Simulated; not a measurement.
Computed with DFT PBE, scalar-relativistic, plane waves, PAW. All cells share a 420 eV cutoff and Γ-centred k meshes spaced at most about 0.3 Å⁻¹ (about 0.25 or finer for metals, 2π included). No spin polarisation.

Each guess is relaxed in cell and atoms at zero pressure, on a coarse mesh first where it starts far from rest and then on a converged one. The steps can't lower the symmetry of the start, but it can rise. Energies are static (0 K, no zero-point motion).

Two unrelaxed guesses for MgZn₂TeSe₂:

A.

```
Mg Zn Te Se
1.0
    -2.24614    2.24614    5.94762
     2.24614   -2.24614    5.94762
     2.24614    2.24614   -5.94762
Mg Zn Te Se
1 2 1 2
Direct
  0.50000 0.50000 0.00000
  0.14772 0.14772 0.00000
  0.85228 0.85228 0.00000
  0.00000 0.00000 0.00000
  0.75000 0.25000 0.50000
  0.25000 0.75000 0.50000
```

B.

```
Mg Zn Te Se
1.0
     4.19507    0.00000    0.00000
    -2.09754    3.63304    0.00000
     0.00000    0.00000    8.97628
Mg Zn Te Se
1 2 1 2
Cartesian
  0.0000 0.0000 4.4881
  2.0976 1.2110 2.1857
  0.0000 2.4220 6.7906
  0.0000 0.0000 0.0000
  2.0976 1.2110 6.8446
  0.0000 2.4220 2.1317
```

**Question.** Do they relax into the same structure? If not, which is lower?

**Answer.** No. B ends lower, by 0.32 eV/atom. A: I4/mmm at 20.0 Å³/atom → I4/mmm at 27.2 Å³/atom; B: P-3m1 at 22.8 Å³/atom → P-3m1 at 21.5 Å³/atom. Counting Se or Te atoms around Mg and Zn (for each partner element, those within 1.25 times its shortest distance or 1.15 times the sum of covalent radii, where it is the nearest in units of that sum or under 1.3; the shortest distance is added where it is long for a bond), the end of A has Mg 4 from 3.3 Å, Zn 5 and the end of B has Mg 6, Zn 6. End of A. Conventional cell: a = 4.718 Å, c = 14.646 Å. Mg has 4 Te at 3.34 Å; Zn is surrounded by 4 Se at 2.54 Å and 1 Te at 2.72 Å; around Te lie 2 Zn at 2.72 Å and 4 Mg at 3.34 Å; Se has 4 Zn at 2.54 Å. End of B. Conventional cell: a = 3.911 Å, c = 9.726 Å. Mg is surrounded by 6 Se at 2.77 Å; around Zn lie 3 Se at 2.70 Å and 3 Te at 2.87 Å; Te has 6 Zn at 2.87 Å; Se is surrounded by 3 Zn at 2.70 Å and 3 Mg at 2.77 Å.

Ends held by symmetry can be saddle points. These runs have no spin–orbit coupling, which can matter for Te.
